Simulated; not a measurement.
**Run, OsF$_{2}$**

Input file of the program:

```yaml
crystal:
  lattice:
    - [4.63166945, 0.0, 0.0]
    - [0.0, 4.63166945, 0.0]
    - [0.0, 0.0, 3.08571132]
  atoms:
    - { symbol: Os, position: [0.0, 0.0, 0.0], spin: 2, spin_axis: [-0.65468, -0.30878, -0.68996] }
    - { symbol: Os, position: [0.5, 0.5, 0.5], spin: 2, spin_axis: [0.14229, 0.98981, 0.00503] }
    - { symbol: F, position: [0.303, 0.303, 0.0] }
    - { symbol: F, position: [0.197, 0.803, 0.5] }
    - { symbol: F, position: [0.697, 0.697, 0.0] }
    - { symbol: F, position: [0.803, 0.197, 0.5] }
  symmetry: { tolerance: 0.0003 }
kpoints:
  mp_grid: { grid: [5, 5, 8], shift: [0, 0, 0] }
  band_path:
    path:
      - [0.0, 0.0, 0.0]
      - [0.0, 0.5, 0.0]
      - [0.5, 0.5, 0.0]
      - [0.0, 0.0, 0.0]
      - [0.0, 0.0, 0.5]
      - [0.0, 0.5, 0.5]
      - [0.5, 0.5, 0.5]
      - [0.0, 0.0, 0.5]
      - [0.0, 0.5, 0.0]
      - [0.0, 0.5, 0.5]
      - [0.5, 0.5, 0.0]
    npoints: 6
magnetization:
  noncollinear: true
  spin_orbit: false
scf:
  occupations: { method: fermi_dirac, width: 0.0323 }
  lower_state_search: "off"
  max_iter: 200
hamiltonian:
  pseudopotentials: { kind: paw }
  xc: lda
basis:
  ecutwfc: 420
  fft_grid_basis: typed
output:
  forces: true
  stress: true
  eigenvalues: true
  bader: true
  populations: true
  elf: true
  write_potential: true
  volumetric_format: npy
  dos:
    e_range: [-12, 8]
    de: 0.05
    projected: { site_lists: { F: [F], Os: [Os] } }
    method: { smearing: { sigma: 0.1, scheme: gaussian } }
checkpoint:
  read: saved_state
```

The saved state is an earlier solution for the same cell, perhaps on another mesh. The state carries no moments; the state need not be the lowest.

Parts of the output:

```
SCF iter   1: F=—  Δρ=2.28e-2  dr2=2.10e-2  dr2_m=2.02e-4  |M|=4.78e-5 ∫|m|=3.06e-4 μB
SCF iter   2: F=—  Δρ=1.62e-2  dr2=1.05e-2  dr2_m=9.93e-5  |M|=2.58e-5 ∫|m|=1.99e-4 μB
SCF iter   3: F=—  Δρ=4.57e-4  dr2=3.79e-5  dr2_m=4.77e-5  |M|=1.20e-5 ∫|m|=1.35e-4 μB
SCF iter   4: F=—  Δρ=2.91e-4  dr2=1.48e-5  dr2_m=2.34e-5  |M|=8.87e-6 ∫|m|=9.49e-5 μB
SCF iter   5: F=—  Δρ=2.00e-4  dr2=1.53e-6  dr2_m=1.15e-5  |M|=6.34e-6 ∫|m|=6.72e-5 μB
SCF iter   6: F=—  Δρ=1.40e-4  dr2=8.34e-7  dr2_m=5.65e-6  |M|=4.67e-6 ∫|m|=4.78e-5 μB
SCF iter   7: F=—  Δρ=9.82e-5  dr2=5.23e-7  dr2_m=2.78e-6  |M|=3.33e-6 ∫|m|=3.39e-5 μB
SCF iter   8: F=-25401.3809 eV  Δρ=8.96e-6  dr2=6.85e-8  dr2_m=4.48e-11  |M|=4.47e-8 ∫|m|=1.31e-6 μB
Magnetization: |M| = 0.0000 μB,  M = (+0.0000,  0.0000, +0.0000) μB
Absolute magnetization: 0.0000 μB (∫|m|, with the PAW one-centre terms)
  site 0: m = ( 0.0000,  0.0000,  0.0000) μB, |m| = 0.0000 μB  (R = 0.82 Å)
  site 1: m = (+0.0000, +0.0000,  0.0000) μB, |m| = 0.0000 μB  (R = 0.82 Å)
  site 2: m = ( 0.0000,  0.0000,  0.0000) μB, |m| = 0.0000 μB  (R = 0.82 Å)
  site 3: m = (+0.0000, +0.0000,  0.0000) μB, |m| = 0.0000 μB  (R = 0.82 Å)
  site 4: m = ( 0.0000,  0.0000,  0.0000) μB, |m| = 0.0000 μB  (R = 0.82 Å)
  site 5: m = (+0.0000, +0.0000,  0.0000) μB, |m| = 0.0000 μB  (R = 0.82 Å)
Free energy (F): -25401.3809 eV
Harris-Foulkes:  -25401.3809 eV  (|F-HF|=1.32e-8)
Internal energy: -25401.3772 eV  (E = F + TS)
E sigma→0 (E₀):  -25401.3790 eV
Entropy (-TS):   -0.0037 eV (-0.620 meV/atom)
Fermi energy:    15.0226 eV
--- Per-component energies (eV) ---
  E_band       = -472.6435
  E_kinetic    = 1976.1742
  E_local      = -4738.3173  (includes V_loc(G=0)·N_el)
  E_nonlocal   = 316.5577
  E_hartree    = 1824.2222
  E_xc         = -841.3094
  E_vxc        = -970.4617  (∫ρ·V_xc dr)
  E_paw        = -18249.8377  (= ΣΔE_a)
  E_vpaw       = -705.0602  (= ΣTr[D̂ρ^β])
  E_aug_tail   = 0.0083  (compensation charges beyond the density's cutoff)
  E_ewald      = -5690.0537
  E_core_change = 1.1785  (= ΣΔE_core)
  E_smearing   = -0.0037  (= −TS)
--- Forces (eV/Å), atoms counted from 1 ---
  atom   1  Os     0.0000     0.0000     0.0000
  atom   2  Os     0.0000     0.0000     0.0000
  atom   3  F      0.0052     0.0052     0.0000
  atom   4  F     -0.0052     0.0052     0.0000
  atom   5  F     -0.0052    -0.0052     0.0000
  atom   6  F      0.0052    -0.0052     0.0000
--- Stress (GPa, compression-positive) ---
       19.4063       0.0000       0.0000
        0.0000      19.4063       0.0000
        0.0000       0.0000      32.6626
  P = ⅓ Tr σ = 23.8250 GPa (238.250 kbar)
--- Bader charges: 6 sites ---
  site symbol  charge [e]  shift [e]  m_x [muB]  m_y [muB]  m_z [muB]
     0     Os      1.3180     0.0009     0.0000     0.0000     0.0000
     1     Os      1.3180     0.0009     0.0000     0.0000     0.0000
     2      F     -0.6590     0.0004     0.0000     0.0000     0.0000
     3      F     -0.6590     0.0004     0.0000     0.0000     0.0000
     4      F     -0.6590     0.0004     0.0000     0.0000     0.0000
     5      F     -0.6590     0.0004     0.0000     0.0000     0.0000
```

Origin: a known structure type with other elements, at an estimated volume, so it need not be a known compound. Caveats: atoms or cell far from equilibrium.

Timing: the run behind this (6 atoms in its input) took 55 s of wall time on 2 threads (processor not recorded). The program was a development build.
